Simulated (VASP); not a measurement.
# NaF: band structure

NaF, Fm-3m (no. 225), 2 atoms in the cell. LDA; PAW potentials Na_pv, F (LDA set).

What the run is for: bands; k points a path segment: 32; Route: fixed density (ICHARG 11).

## Input

INCAR.step1:
```
SYSTEM = NaF
ALGO = Normal
EDIFF = 1E-7
EFERMI = MIDGAP
ENCUT = 640
GGA = CA
GGA_COMPAT = .FALSE.
ISMEAR = 0
LASPH = .TRUE.
LCHARG = .TRUE.
LREAL = .FALSE.
LWAVE = .FALSE.
NBANDS = 29
NELM = 120
PREC = Accurate
SIGMA = 0.03
```

INCAR.step2, as INCAR.step1 but for:
```
- LCHARG = .TRUE.
+ ICHARG = 11
+ LCHARG = .FALSE.
```

KPOINTS.step1:
```
Automatic mesh
0
Gamma
  10 10 10
  0 0 0
```

KPOINTS.step2:
```
path GXWKGLUWLK,UX
32
line-mode
reciprocal
 0.0000000000  0.0000000000  0.0000000000  G
 0.5000000000  0.0000000000  0.5000000000  X

 0.5000000000  0.0000000000  0.5000000000  X
 0.5000000000  0.2500000000  0.7500000000  W

 0.5000000000  0.2500000000  0.7500000000  W
 0.3750000000  0.3750000000  0.7500000000  K

 0.3750000000  0.3750000000  0.7500000000  K
 0.0000000000  0.0000000000  0.0000000000  G

 0.0000000000  0.0000000000  0.0000000000  G
 0.5000000000  0.5000000000  0.5000000000  L

 0.5000000000  0.5000000000  0.5000000000  L
 0.6250000000  0.2500000000  0.6250000000  U

 0.6250000000  0.2500000000  0.6250000000  U
 0.5000000000  0.2500000000  0.7500000000  W

 0.5000000000  0.2500000000  0.7500000000  W
 0.5000000000  0.5000000000  0.5000000000  L

 0.5000000000  0.5000000000  0.5000000000  L
 0.3750000000  0.3750000000  0.7500000000  K

 0.6250000000  0.2500000000  0.6250000000  U
 0.5000000000  0.0000000000  0.5000000000  X
```

POSCAR:
```
NaF
1.0
    0.0000000000      2.3200000000      2.3200000000
    2.3200000000      0.0000000000      2.3200000000
    2.3200000000      2.3200000000      0.0000000000
Na F
1 1
Direct
    0.0000000000      0.0000000000      0.0000000000
    0.5000000000      0.5000000000      0.5000000000
```

Commands (each step's output is kept before the next begins):
```
cat potpaw_LDA.64/Na_pv/POTCAR potpaw_LDA.64/F/POTCAR > POTCAR
cp INCAR.step1 INCAR
cp KPOINTS.step1 KPOINTS
mpirun -np 1 vasp_std > vasp.out
cp INCAR.step2 INCAR
cp KPOINTS.step2 KPOINTS
mpirun -np 1 vasp_std > vasp.out
```

## Result

- Smallest gap over path and mesh (eV): 5.939
- Fermi level (eV): 0.436

Limits: LDA gaps are mostly well below measured ones.

VASP 6.6.1 took 111 s on 1 core (Intel Xeon Platinum 8488C (Sapphire Rapids)), a shared host.
